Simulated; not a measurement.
Here is a calculation.

Contents of input.yaml:

```yaml
crystal:
  lattice:
    - [2.83632511, 0.0, 0.0]
    - [-1.41816255, 2.4563296, 0.0]
    - [0.0, 0.0, 2.76811278]
  atoms:
    - { symbol: Cu, position: [0.0, 0.0, 0.0] }
    - { symbol: O, position: [0.6666666667, 0.3333333333, 0.5] }
hamiltonian:
  xc: pbe
  pseudopotentials: { kind: paw }
kpoints:
  mp_grid: { grid: [11, 11, 10] }
scf:
  occupations: { method: fermi_dirac, width: 0.05 }
output:
  forces: true
  stress: true
  eigenvalues: true
```

Potentials or basis: built-in PAW.

The run is started by

```console
$ dft run input.yaml --threads 2 --pin off --max-ram 5632MiB --backend cpu --events-out ev --progress --plain --runs-dir out
```

(1) What does it give for the band gap on the k mesh?

(2) Estimate the pressure.

## Answers

(1) none (metal or under the smearing width).

(2) -0.5 GPa.

Caveat: the pressure holds a Pulay correction of +0.7 GPa for the finite cutoff; an odd number of electrons without spin polarisation forces a metal; a magnetic or distorted state may lie lower; the run has no spin polarisation; semilocal functionals often make such compounds metallic where correlation or magnetic order opens a gap, which also shifts bond lengths.

Timing: a run of the PBE single point behind this (2 atoms in its input) took 0.87 s on 2 threads of AMD EPYC 9R45 (Zen 5), with a peak memory of 0.35 GiB. The host was shared with other jobs. The program was a development build.
